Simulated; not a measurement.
## BeCo in the Bh ordering: electron–phonon coupling and resistivity

The plan: relax BeCo in the Bh ordering, check its phonons, and, if the lattice is stable, compute its Eliashberg function and ρ(T).

Program: an electronic-structure code. Level of theory: DFT PBE, scalar-relativistic, plane waves, PAW. Results are calculated unless marked as measured.

Report form: the programs' logs are mostly left out.

The structure was built from a prototype and need not be the compound's stable phase.

**1. Set-up**

The structure is hexagonal, space group P-6m2 (No. 187). Conventional cell: a = 2.388 Å, b = 2.388 Å, c = 3.899 Å, α = 90.00°, β = 90.00°, γ = 120.00°. Nearest to Be lie 6 Be at 2.39 Å and 6 Co at 2.39 Å. Co has 6 Co at 2.39 Å and 6 Be at 2.39 Å nearest. Farther neighbours are not listed.

**2. Relaxing cell and atoms**

The structure is brought to rest under this functional.

input.yaml

```yaml
crystal:
  lattice:
    - [2.38785, 0.0, 0.0]
    - [-1.19393, 2.06794, 0.0]
    - [0.0, 0.0, 3.89937]
  atoms:
    - { symbol: Be, position: [0.33333333, 0.66666667, 0.25] }
    - { symbol: Co, position: [0.66666667, 0.33333333, 0.75], spin: 0.87 }
kpoints:
  mp_grid: { grid: [15, 15, 8] }
hamiltonian:
  xc: pbe
scf:
  occupations: { method: gaussian, width: 0.1 }
output:
  forces: true
  stress: true
  eigenvalues: true
  populations: true
magnetization:
  spin_polarized: true
relax:
  adjacent_minimum: "off"
  f_tol: 0.005
  max_steps: 80
  cell: { stress_tol: 0.05 }
```

On the command line:

```bash
dft run input.yaml --threads 4 --pin off --max-ram 8192MiB --backend cpu --events-out ev --progress --plain --runs-dir out
```

It took 25 s on 4 threads of Arm Neoverse V2, shared host; peak memory 0.43 GiB.

The steps of the relaxation:

```csv
step,energy less that of the first step (eV),largest force component (eV/Å),pressure (GPa),volume (Å³)
1,0.0000,0.0000,-6.36,19.25
2,-0.0893,0.0000,-3.39,18.69
3,-0.1358,0.0000,1.55,18.06
4,-0.1374,0.0000,-0.93,18.27
5,-0.1377,0.0000,0.06,18.18
6,-0.1377,0.0000,0.00,18.19
7*,-0.1375,0.0000,0.01,18.19
8,-0.1375,0.0000,0.00,18.19
9*,-0.1375,0.0000,0.00,18.19
```

Relaxation steps marked * repeat the geometry before them on a plane-wave basis chosen anew for their cell, so energy and pressure can jump there.

Forces are held to the 12 operations that the run works with; a distortion that breaks them can't arise in this run.

```csv
"conventional cell, symmetrised",before,after,change
a (Å),2.388,2.441,+2.2 %
b (Å),2.388,2.441,+2.2 %
c (Å),3.899,3.525,-9.6 %
volume (Å³/atom),9.63,9.09,-5.6 %
```

The relaxed structure:

```cif
data_structure
_symmetry_space_group_name_H-M 'P 1'
_symmetry_Int_Tables_number 1
_cell_length_a 2.4406
_cell_length_b 2.4406
_cell_length_c 3.5253
_cell_angle_alpha 90.000
_cell_angle_beta 90.000
_cell_angle_gamma 120.000
_cell_volume 18.19
loop_
_atom_site_label
_atom_site_type_symbol
_atom_site_fract_x
_atom_site_fract_y
_atom_site_fract_z
_atom_site_occupancy
Be1 Be 0.33333 0.66667 0.25000 1
Co2 Co 0.66667 0.33333 0.75000 1
```

This step gave:

| Property | Result |
| --- | --- |
| magnetization | 0.1447 μB |
| absolute magnetization | 0.1792 μB |
| site moments | -0.007667, 0.1608 μB |
| pressure | 0.001473 GPa |
| volume per atom | 9.093 Å³ |
| metallic on mesh | yes |
| gap on the k-mesh | 0 eV |

The largest force is now zero by symmetry and the largest stress component 0.0023 GPa.

**3. Relaxing tightly for phonons**

No force is left; the cell is relaxed once more with another smearing and tight thresholds.

input.yaml

```yaml
crystal:
  lattice:
    - [2.440619312, 2.9505e-06, 0.0]
    - [-1.2203122113, 2.1136368499, 0.0]
    - [0.0, 0.0, 3.5252629504]
  atoms:
    - { symbol: Be, position: [0.3333333333, 0.6666666667, 0.25] }
    - { symbol: Co, position: [0.6666666667, 0.3333333333, 0.75], spin: 0.18 }
kpoints:
  mp_grid: { grid: [15, 15, 8] }
hamiltonian:
  xc: pbe
scf:
  occupations: { method: gaussian, width: 0.15 }
output:
  forces: true
  stress: true
  eigenvalues: true
  populations: true
  write_density: true
  write_potential: true
  elf: true
  volumetric_format: npy
magnetization:
  spin_polarized: true
relax:
  adjacent_minimum: "off"
  f_tol: 0.001
  max_steps: 60
  cell: { stress_tol: 0.01 }
```

Wall time 6.3 s (4 threads); peak memory 0.38 GiB; 23 s of CPU time.

Little changed from the start: no atom moved by 0.005 Å and no cell edge by 0.1 %.

This step gave:

```
magnetization          : 0.05887 μB
absolute magnetization : 0.07308 μB
site moments           : -0.003180, 0.06545 μB
pressure               : 0.001906 GPa
```

Spin density in the ac plane at fractional y = 0.333, with atoms of Co within 0.2 Å of it.

Ten even steps from '_' (0.00 e/Å³) to '@' (0.23 e/Å³):
```
__________________________
__________________________
______________::----::..__
____________..==@@@@++..__
____________..==@@@@++..__
______________::----::..__
__________________________
__________________________
__________________________
__________________________
__________________________
__________________________
__________________________
__________________________
__________________________
__________________________
__________________________
__________________________
```
Columns run along a (2.4 Å), rows up along c (3.5 Å). Atoms in or near the plane, at fractional coordinates: Co at (0.67, 0.75).

Electrostatic potential energy in the ac plane at fractional y = 0.333, with atoms of Co within 0.2 Å of it. With pseudopotentials it is smooth inside the atoms' cores, unlike the true potential.

Values in eV, 18 rows by 13 columns:
```
 11  14  15  14  12   8  -1 -11 -17 -18 -13  -5   5
  7  13  14  13   9  -2 -17 -29 -36 -37 -32 -21  -7
  0  11  13  12   5 -12 -30 -42 -48 -49 -45 -34 -18
 -4   9  12  11   1 -18 -36 -49 -49 -49 -49 -41 -25
 -4   9  12  11   1 -18 -36 -49 -49 -49 -49 -41 -25
  0  11  13  12   5 -12 -30 -42 -48 -49 -45 -34 -18
  7  13  14  13   9  -2 -17 -29 -36 -37 -32 -21  -7
 11  14  15  14  12   8  -1 -11 -17 -18 -13  -5   5
 13  14  14  14  13  12   9   6   2   2   4   8  11
 13  13  13  13  13  13  13  12  12  12  12  13  13
 12  11  10  10  11  12  13  14  14  14  14  14  13
 10   8   6   6   9  11  13  14  15  15  15  14  12
  9   5   3   3   6  10  13  14  15  15  15  13  11
  9   5   3   3   6  10  13  14  15  15  15  13  11
 10   8   6   6   9  11  13  14  15  15  15  14  12
 12  11  10  10  11  12  13  14  14  14  14  14  13
 13  13  13  13  13  13  13  12  12  12  12  13  13
 13  14  14  14  13  12   9   6   2   2   4   8  11
```
Columns run along a (2.4 Å; values clipped at the 3rd and 97th percentile), rows up along c (3.5 Å). Atoms in or near the plane, at fractional coordinates: Co at (0.67, 0.75).

ELF in the ac plane at fractional y = 0.333, with atoms of Co within 0.2 Å of it. It is the smooth field of the valence electrons, not physical close to the nuclei.

Values, 18 rows by 13 columns:
```
0.22 0.32 0.40 0.36 0.25 0.19 0.20 0.23 0.25 0.25 0.23 0.21 0.19
0.18 0.25 0.34 0.29 0.19 0.20 0.28 0.43 0.57 0.59 0.48 0.32 0.22
0.18 0.21 0.31 0.25 0.17 0.23 0.44 0.74 0.89 0.91 0.81 0.54 0.27
0.18 0.20 0.30 0.23 0.17 0.26 0.57 0.88 0.97 0.98 0.93 0.70 0.33
0.18 0.20 0.30 0.23 0.17 0.26 0.57 0.88 0.97 0.98 0.93 0.70 0.33
0.18 0.21 0.31 0.25 0.17 0.23 0.44 0.74 0.89 0.91 0.81 0.54 0.27
0.18 0.25 0.34 0.29 0.19 0.20 0.28 0.43 0.57 0.59 0.48 0.32 0.22
0.22 0.32 0.40 0.36 0.25 0.19 0.20 0.23 0.25 0.25 0.23 0.21 0.19
0.33 0.42 0.45 0.43 0.36 0.27 0.21 0.18 0.17 0.17 0.18 0.19 0.24
0.44 0.47 0.47 0.47 0.45 0.40 0.33 0.26 0.23 0.22 0.25 0.30 0.37
0.47 0.45 0.43 0.43 0.46 0.47 0.46 0.42 0.40 0.39 0.41 0.45 0.47
0.44 0.36 0.32 0.34 0.40 0.47 0.51 0.52 0.51 0.51 0.51 0.51 0.49
0.40 0.29 0.23 0.26 0.35 0.45 0.52 0.55 0.56 0.56 0.56 0.54 0.49
0.40 0.29 0.23 0.26 0.35 0.45 0.52 0.55 0.56 0.56 0.56 0.54 0.49
0.44 0.36 0.32 0.34 0.40 0.47 0.51 0.52 0.51 0.51 0.51 0.51 0.49
0.47 0.45 0.43 0.43 0.46 0.47 0.46 0.42 0.40 0.39 0.41 0.45 0.47
0.44 0.47 0.47 0.47 0.45 0.40 0.33 0.26 0.23 0.22 0.25 0.30 0.37
0.33 0.42 0.45 0.43 0.36 0.27 0.21 0.18 0.17 0.17 0.18 0.19 0.24
```
Columns run along a (2.4 Å), rows up along c (3.5 Å). Atoms in or near the plane, at fractional coordinates: Co at (0.67, 0.75).

The largest force is now zero by symmetry and the largest stress component 0.0050 GPa, small enough for phonons.

**4. Lattice stability: q 2×2×1, k 8×8×5**

Before any scattering is computed, the phonons show whether the structure is a minimum.

input.yaml

```yaml
crystal:
  lattice:
    - [2.440619312, 2.9506e-06, 0.0]
    - [-1.2203122113, 2.1136368499, 0.0]
    - [0.0, 0.0, 3.5252629504]
  atoms:
    - { symbol: Be, position: [0.3333333333, 0.6666666667, 0.25], spin: -0.01 }
    - { symbol: Co, position: [0.6666666667, 0.3333333333, 0.75], spin: 0.13 }
kpoints:
  mp_grid: { grid: [8, 8, 5] }
hamiltonian:
  xc: pbe
scf:
  occupations: { method: gaussian, width: 0.15 }
output:
  eigenvalues: true
  populations: true
magnetization:
  spin_polarized: true
phonons:
  method: dfpt
  qmesh: [2, 2, 1]
  temperatures: { t_max: 1000, t_step: 50 }
  qpath:
    path:
      - [[0.0, 0.0, 0.0], [0.5, 0.0, 0.0], [0.33333333, 0.33333333, 0.0], [0.0, 0.0, 0.0], [0.0, 0.0, 0.5], [0.5, 0.0, 0.5], [0.33333333, 0.33333333, 0.5], [0.0, 0.0, 0.5]]
      - [[0.5, 0.0, 0.5], [0.5, 0.0, 0.0]]
      - [[0.33333333, 0.33333333, 0.5], [0.33333333, 0.33333333, 0.0]]
    npoints: 10
```

Wall time 12 s (4 threads); peak memory 0.51 GiB.

This step gave:

```
magnetization                                                                  : 0.09742 μB
absolute magnetization                                                         : 0.1143 μB
site moments                                                                   : -0.003326, 0.1048 μB
zero point energy                                                              : 0.1135 eV/cell
share of imaginary modes in the plain interpolation between solved wavevectors : 0
highest frequency, solved or plainly interpolated                              : 563.6 cm⁻¹
Debye temperature (second moment)                                              : 623 K
```

Solved on the 2×2×1 mesh alone; all other wavevectors are interpolated, and an axis with one point has no dispersion of its own. The phonon branches at the labelled points (cm⁻¹):

```csv
point,branch 1,branch 2,branch 3,branch 4,branch 5,branch 6
Γ,0,0,0,318,318,544
halfway,98,143,170,341,367,552
M,138,201,239,364,411,561
halfway,159,206,242,368,410,562
K,176,213,247,372,411,564
halfway,119,160,185,349,376,555
Γ,0,0,0,318,318,544
halfway,79,79,135,308,308,527
A,116,116,198,296,296,507
halfway,175,196,205,309,354,533
L,211,219,252,321,403,558
halfway,212,230,252,340,395,560
H,213,247,247,372,372,564
halfway,190,206,209,318,362,539
A,116,116,198,296,296,507
jump to L,211,219,252,321,403,558
halfway,176,206,246,347,408,560
M,138,201,239,364,411,561
jump to H,213,247,247,372,372,564
halfway,210,213,247,372,395,564
K,176,213,247,372,411,564
```

Lowest modes at the softest wavevector of the mesh. The modes at q = (0.500, 0.000, 0.000) (shares of kinetic energy by element, %):

```csv
mode,frequency (cm⁻¹),Be %,Co %
1,137.6,26,74
2,200.9,2,98
3,238.9,6,94
4,364.0,74,26
5,411.4,94,6
6,561.4,98,2
```

Displacements in mode 1 (137.6 cm⁻¹), the largest set to 1, in the home cell:
```
Be1  0.58 -1.00  0.00
Co2  0.38 -0.67  0.00
```

Displacements in mode 6 (561.4 cm⁻¹), the largest set to 1, in the home cell:
```
Be1  0.00  0.00  1.00
Co2  0.00  0.00 -0.05
```

Among the solved wavevectors the lowest mode, translations apart, is 138 cm⁻¹, so these are real on this k mesh.

**5. Coupling and resistivity: q 2×2×1, k 8×8×5, scattering 12×12×8**

A first run on coarse meshes.

Changes to input.yaml since step 4:

```diff
@@ -29 +29,5 @@
     npoints: 10
+  electrical_resistivity:
+    mesh: [12, 12, 8]
+    temperatures: [20.0, 50.0, 77.0, 100.0, 150.0, 200.0, 300.0, 400.0, 600.0, 800.0]
+  electron_occupations: "off"
```

Elapsed: 53 s, on 4 threads; peak memory 0.74 GiB.

Numbers from this step:

```yaml
resistivity_at_300_k: 12.79 μΩ cm, mean of the axes
resistivity_times_mean_free_path: 7.035, 7.035, 6.167 × 10⁻¹⁶ Ω m² (xx, yy, zz)
coupling_lambda_by_branch: 0.0955, 0.0571, 0.14, 0.0156, 0.0242, 0.00984 (branches by rank of frequency)
coupling_constant_lambda_spin_up: 0.3275
coupling_constant_lambda_spin_down: 0.3513
log_mean_phonon_energy_omega_log_spin_up: 26.24 meV
log_mean_phonon_energy_omega_log_spin_down: 24.13 meV
density_of_states_at_the_fermi_level_spin_up: 0.5873 states/eV a spin and cell
density_of_states_at_the_fermi_level_spin_down: 1.055 states/eV a spin and cell
transport_coupling_constant_lambda_tr_spin_up: 0.3942, 0.3942, 0.2822 (xx, yy, zz)
transport_coupling_constant_lambda_tr_spin_down: 0.4799, 0.4799, 0.5071 (xx, yy, zz)
drude_plasma_energy_spin_up: 3.742, 3.742, 4.929 eV (xx, yy, zz)
drude_plasma_energy_spin_down: 3.724, 3.724, 4.536 eV (xx, yy, zz)
```

Phonon-limited, linearised Boltzmann equation on a 12x12x8 mesh. Resistivity against temperature; values in μΩ cm:

```csv
temperature (K),along x,along z
20,7.9e-4,0.00136
50,0.149,0.135
77,0.893,0.596
100,2.07,1.19
150,5.45,2.76
200,8.92,4.42
300,15.4,7.62
400,21.3,10.6
600,32.5,16.1
800,42.9,21.2
```

By its own test the run is not converged in the mesh. λ = 0.343 and 12.8 μΩ cm at 300 K. The run's own test puts 120 % between its two finest meshes on the component of the resistivity at 300 K that moves most, so it is not converged. By the run's own test λ of one spin channel moves by 37 % between its two finest scattering meshes.

**6. Electron–phonon run: q 3×3×2, k 12×12×6, scattering 18×18×12**

The next rung changes the q mesh, which sets the reach of the force constants and couplings; the k mesh of the density and its response; the scattering mesh, which samples the Fermi surface.

Changes to input.yaml since step 5:

```diff
@@ -9,3 +9,3 @@
 kpoints:
-  mp_grid: { grid: [8, 8, 5] }
+  mp_grid: { grid: [12, 12, 6] }
 hamiltonian:
@@ -21,3 +21,3 @@
   method: dfpt
-  qmesh: [2, 2, 1]
+  qmesh: [3, 3, 2]
   temperatures: { t_max: 1000, t_step: 50 }
@@ -30,4 +30,3 @@
   electrical_resistivity:
-    mesh: [12, 12, 8]
+    mesh: [18, 18, 12]
     temperatures: [20.0, 50.0, 77.0, 100.0, 150.0, 200.0, 300.0, 400.0, 600.0, 800.0]
-  electron_occupations: "off"
```

Run time: 3.7 min. Hardware: 4 threads; peak memory 2.1 GiB.

Numbers from this step:

| Item | Value |
| --- | --- |
| magnetization | 0.1891 μB |
| absolute magnetization | 0.2398 μB |
| site moments | -0.01145, 0.2130 μB |
| zero point energy | 0.1211 eV/cell |
| highest frequency, solved or plainly interpolated | 572.9 cm⁻¹ |
| Debye temperature (second moment) | 660 K |
| resistivity at 300 K | 8.944 μΩ cm, mean of the axes |
| resistivity times mean free path | 7.207, 7.207, 4.569 × 10⁻¹⁶ Ω m² (xx, yy, zz) |
| coupling λ by branch | 0.0742, 0.0536, 0.102, 0.0212, 0.0349, 0.0261 (branches by rank of frequency) |
| coupling constant λ, spin up | 0.2618 |
| coupling constant λ, spin down | 0.3361 |
| log mean phonon energy ħω_log, spin up | 30.52 meV |
| log mean phonon energy ħω_log, spin down | 30.15 meV |
| density of states at the Fermi level, spin up | 0.5715 states/eV a spin and cell |
| density of states at the Fermi level, spin down | 1.172 states/eV a spin and cell |
| transport coupling constant λ_tr, spin up | 0.2879, 0.2879, 0.2682 (xx, yy, zz) |

One curve a spin channel. The Eliashberg function α²F by phonon energy:

```csv
phonon energy (meV),α²F up,α²F tr up,α²F down,α²F tr down
2.5,0,0,1.0e-4,0
5.0,3.0e-4,1.5e-4,0.00176,2.0e-4
7.5,0.00100,6.0e-4,0.00502,8.0e-4
10.0,0.00226,0.00150,0.00927,0.00201
12.5,0.00472,0.00342,0.0147,0.00483
15.0,0.0107,0.00866,0.0253,0.0128
17.5,0.0400,0.0342,0.0573,0.0466
20.0,0.0855,0.0881,0.0982,0.120
22.5,0.139,0.159,0.187,0.259
25.0,0.0961,0.111,0.120,0.155
27.5,0.196,0.240,0.205,0.307
30.0,0.0538,0.0551,0.0621,0.0828
32.5,0.405,0.475,0.412,0.730
35.0,0.158,0.198,0.167,0.348
37.5,0.0313,0.0400,0.0331,0.0776
40.0,0.00489,0.00670,0.0234,0.00942
42.5,0.0344,0.0337,0.0789,0.0491
45.0,0.209,0.152,0.177,0.186
47.5,0.0279,0.0237,0.0556,0.0384
50.0,0.0353,0.0287,0.0528,0.0447
52.5,0.0538,0.0452,0.0563,0.0633
55.0,0.140,0.120,0.123,0.158
57.5,1.8e-4,1.8e-4,8.8e-5,1.8e-4
60.0,0,0,0,0
62.5,0,0,0,0
65.0,0,0,0,0
67.5,0,0,0,0
70.0,0.212,0.340,0.444,0.495
```

By its own test the run is not converged in the mesh. λ = 0.312 and 8.94 μΩ cm at 300 K, against 0.343 and 12.8 in the run with q 2×2×1, k 8×8×5, scattering 12×12×8 (-9.1 % and -30.1 %). The run's own test puts 44 % between its two finest meshes on the component of the resistivity at 300 K that moves most, more than that change.

**7. Electron–phonon run, another input**

The zone centre alone is the cheapest phonon mesh there is.

Changes to input.yaml since step 6:

```diff
@@ -9,3 +9,3 @@
 kpoints:
-  mp_grid: { grid: [12, 12, 6] }
+  mp_grid: { grid: [6, 6, 6] }
 hamiltonian:
@@ -14,2 +14,3 @@
   occupations: { method: gaussian, width: 0.15 }
+  max_iter: 100
 output:
@@ -21,3 +22,3 @@
   method: dfpt
-  qmesh: [3, 3, 2]
+  qmesh: [1, 1, 1]
   temperatures: { t_max: 1000, t_step: 50 }
@@ -30,3 +31,4 @@
   electrical_resistivity:
-    mesh: [18, 18, 12]
+    mesh: [8, 8, 8]
     temperatures: [20.0, 50.0, 77.0, 100.0, 150.0, 200.0, 300.0, 400.0, 600.0, 800.0]
+  electron_occupations: "off"
```

It took 23 s on 4 threads; peak memory 0.48 GiB; 77 s of CPU time.

The run finished. A setting was moved off its sound value on purpose, so it serves as a test and not as the result.

The fault put into the input: one q point (q = [1, 1, 1], k = [6, 6, 6] and f = [8, 8, 8]).

The input has one q point; the first mend is to solve a q mesh of several points.

**8. Coupling and resistivity: 0.1 holes added a cell on a uniform background**

Added charge moves the Fermi level through the bands.

input.yaml, the sections that differ from step 7:

```yaml
total_charge: 0.1
kpoints:
  mp_grid: { grid: [8, 8, 5] }
scf:
  occupations: { method: gaussian, width: 0.15 }
phonons:
  method: dfpt
  qmesh: [2, 2, 1]
  temperatures: { t_max: 1000, t_step: 50 }
  qpath:
    path:
      - [[0.0, 0.0, 0.0], [0.5, 0.0, 0.0], [0.33333333, 0.33333333, 0.0], [0.0, 0.0, 0.0], [0.0, 0.0, 0.5], [0.5, 0.0, 0.5], [0.33333333, 0.33333333, 0.5], [0.0, 0.0, 0.5]]
      - [[0.5, 0.0, 0.5], [0.5, 0.0, 0.0]]
      - [[0.33333333, 0.33333333, 0.5], [0.33333333, 0.33333333, 0.0]]
    npoints: 10
  electrical_resistivity:
    mesh: [12, 12, 8]
    temperatures: [20.0, 50.0, 77.0, 100.0, 150.0, 200.0, 300.0, 400.0, 600.0, 800.0]
  electron_occupations: "off"
# crystal, hamiltonian, output, magnetization: as in step 7
```

Run time: 56 s. Hardware: 4 threads; peak memory 0.8 GiB; 3.4 min of CPU time.

Numbers from this step:

```
zero point energy                                 : 0.1146 eV/cell
highest frequency, solved or plainly interpolated : 565.4 cm⁻¹
Debye temperature (second moment)                 : 631 K
resistivity at 300 K                              : 15.47 μΩ cm, mean of the axes
resistivity times mean free path                  : 6.559, 6.559, 7.108 × 10⁻¹⁶ Ω m² (xx, yy, zz)
coupling λ by branch                              : 0.0954, 0.0703, 0.134, 0.0117, 0.0209, 0.0105 (branches by rank of frequency)
coupling constant λ, spin up                      : 0.3424
coupling constant λ, spin down                    : 0.3424
log mean phonon energy ħω_log, spin up            : 23.53 meV
log mean phonon energy ħω_log, spin down          : 23.53 meV
density of states at the Fermi level, spin up     : 1.082 states/eV a spin and cell
density of states at the Fermi level, spin down   : 1.082 states/eV a spin and cell
transport coupling constant λ_tr, spin up         : 0.4915, 0.4915, 0.5166 (xx, yy, zz)
transport coupling constant λ_tr, spin down       : 0.4915, 0.4915, 0.5166 (xx, yy, zz)
Drude plasma energy, spin up                      : 3.766, 3.766, 4.218 eV (xx, yy, zz)
Drude plasma energy, spin down                    : 3.766, 3.766, 4.218 eV (xx, yy, zz)
```

One curve a spin channel. The Eliashberg function α²F by phonon energy:

```csv
phonon energy (meV),α²F up = α²F down,α²F tr up = α²F tr down
2.5,1.1e-4,0
5.0,0.00252,3.3e-4
7.5,0.00919,0.00182
10.0,0.0209,0.00599
12.5,0.0325,0.0167
15.0,0.0591,0.0419
17.5,0.0981,0.0976
20.0,0.135,0.176
22.5,0.166,0.244
25.0,0.244,0.414
27.5,0.258,0.505
30.0,0.407,0.875
32.5,0,0
35.0,0,0
37.5,0.00630,0.00461
40.0,0.0478,0.0330
42.5,0.0425,0.0489
45.0,0.0506,0.0689
47.5,0.0533,0.0578
50.0,0.0348,0.0547
52.5,0.0805,0.136
55.0,0,0
57.5,0,0
60.0,0,0
62.5,0,0
65.0,0.0383,0.0129
67.5,0.0448,0.0598
```

By its own test the run is not converged in the mesh. λ = 0.342 and 15.5 μΩ cm at 300 K, against 0.343 and 12.8 in the run with q 2×2×1, k 8×8×5, scattering 12×12×8 (-0.1 % and +21.0 %). The run's own test puts 102 % between its two finest meshes on the component of the resistivity at 300 K that moves most, more than that change; on the next coarser mesh the mean ρ changes by +24.8 % between the two runs, against +21.0 % on the finest. By the run's own test λ of one spin channel moves by 43 % between its two finest scattering meshes.

(Continued in part 2 of 2.)

[Logs are printed without paths, hosts, clocks, repeated set-up lines and the standing remarks that a program may print on its own settings, such as how far it seeks lower states.]

[Hosts, paths, dates, database ids (printed as entryN), source tags and the programs' standing remarks are cut or masked in the printed files.]
